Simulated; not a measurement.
The calculation used an electronic-structure code, DFT PBE, scalar-relativistic, plane waves, PAW. All cells share a 420 eV cutoff and Γ-centred k meshes spaced at most about 0.3 Å⁻¹ (about 0.25 or finer for metals, 2π included). No spin polarisation.

These are static total energies at zero pressure.

**Question.** Which of these relaxed structures of InGe₂O₂ is the lowest in energy?
A. Space group P4_2/mmc (No. 131), tetragonal, a = 6.107 Å, c = 5.263 Å. In is surrounded by 2 O at 1.94 Å, 2 In at 2.63 Å and 2 Ge at 3.05 Å; Ge on its first site is surrounded by 4 O at 2.86 Å, 2 Ge at 3.05 Å and 2 In at 3.05 Å; around Ge on its second site lie 2 Ge at 2.63 Å, 2 Ge at 3.05 Å and 4 O at 3.25 Å; O has 1 In at 1.94 Å, 1 O at 2.22 Å, 2 Ge at 2.86 Å and 2 Ge at 3.25 Å.
B. Space group P-3m1 (No. 164), trigonal, a = 3.618 Å, c = 8.549 Å. In is surrounded by 6 In at 3.62 Å, 6 Ge at 3.65 Å and 6 O at 4.14 Å; Ge has 1 O at 1.98 Å, 3 O at 2.17 Å, 3 Ge at 3.30 Å, 6 Ge at 3.62 Å and 3 In at 3.65 Å; O is surrounded by 1 Ge at 1.98 Å, 3 Ge at 2.17 Å, 3 O at 2.52 Å, 6 O at 3.62 Å, 9 Ge at 4.13–4.22 Å and 3 In at 4.14 Å.
C. Space group I4/mmm (No. 139), tetragonal, a = 4.401 Å, c = 10.204 Å. In is surrounded by 2 O at 2.80 Å; Ge is surrounded by 4 O at 2.21 Å; O is surrounded by 4 Ge at 2.21 Å and 1 In at 2.80 Å.

**Answer.** B. The next of these, C, lies 0.33 eV/atom higher. A holds Ge–Ge chains (shortest 2.63 Å) (bonds between like non-metal atoms; other contacts aren't counted). All come from invented guesses.

In P-3m1, I4/mmm an odd number of electrons in the primitive cell allows no gap without spin; a larger cell or a magnetic state could open one. Cells relaxed within their symmetry can be saddle points. Some candidate types were left out of the draw beforehand, so a known form may be missing.
